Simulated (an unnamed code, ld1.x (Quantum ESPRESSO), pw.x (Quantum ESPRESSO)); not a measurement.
Equation-of-state test of one TM potential (tungsten)

W, norm-conserving Troullier–Martins (Kleinman–Bylander form), made with ld1.x (Quantum ESPRESSO) 7.5 (LDA (PW92), scalar-relativistic). Core [Xe] 4f14, reference 5d4 6s2 6p0. Waves: 6s (bound): rc 2.45 bohr; 5d (bound): rc 2.40 bohr; 6p (bound, empty): rc 3.80 bohr. Local part: the p channel. Core correction: none.

Crystal test: bcc W in pw.x 7.5, no spin, 15³ k-points, Fermi–Dirac smearing 0.01 Ry, cutoffs 45/180 Ry. The reference is all-electron LAPW (unnamed code) with the same functional, mesh and smearing; V0 and B0 come from Birch–Murnaghan fits to the pressures at five volumes. Errors are pseudo minus all-electron; Δ is the rms difference of the E(V) curves that follow from these fits, minima aligned, over ±6 % about the mean V0. Mesh and smearing are coarse, so the numbers serve the comparison and aren't converged zero-temperature values; the lattice is a test structure that the element need not adopt.

```json
{"V (Å³/atom)": "14.659", "P all-electron (GPa)": "18.54", "P pseudo (GPa)": "56.10"}
{"V (Å³/atom)": "15.044", "P all-electron (GPa)": "8.50", "P pseudo (GPa)": "42.56"}
{"V (Å³/atom)": "15.430", "P all-electron (GPa)": "-0.34", "P pseudo (GPa)": "30.64"}
{"V (Å³/atom)": "15.816", "P all-electron (GPa)": "-8.12", "P pseudo (GPa)": "20.14"}
{"V (Å³/atom)": "16.201", "P all-electron (GPa)": "-14.96", "P pseudo (GPa)": "10.87"}
```

All-electron: a0 = 3.136 Å (V0 = 15.41 Å³/atom), B0 = 332.7 GPa.

Pseudopotential: mean pressure error (GPa): +31.34. The pressure does not cross zero within the volumes sampled, so no fit is given. The largest radius (3.80 bohr) exceeds half the bond length (2.57 bohr), so the spheres overlap, which is one possible source of error among others. This is a poor potential for the solid. Atomic configuration tests: 1 of 9 tests not solved or not reliable.

Problem. At the middle volume, how do free energy and pressure move when the wave cutoff is lowered (ecutrho kept at four times it)?

Solution.

```csv
cutoff (Ry),shift of F (meV/atom),shift of P (GPa)
20,+1203.0,-50.79
27,+100.1,-7.39
36,+1.6,+0.08
```

The run at the middle volume (120 k-points, 6 iterations) took about 5.2 s on one core of a shared host (Neoverse-V2, 192 threads, 742 GiB, load 107).
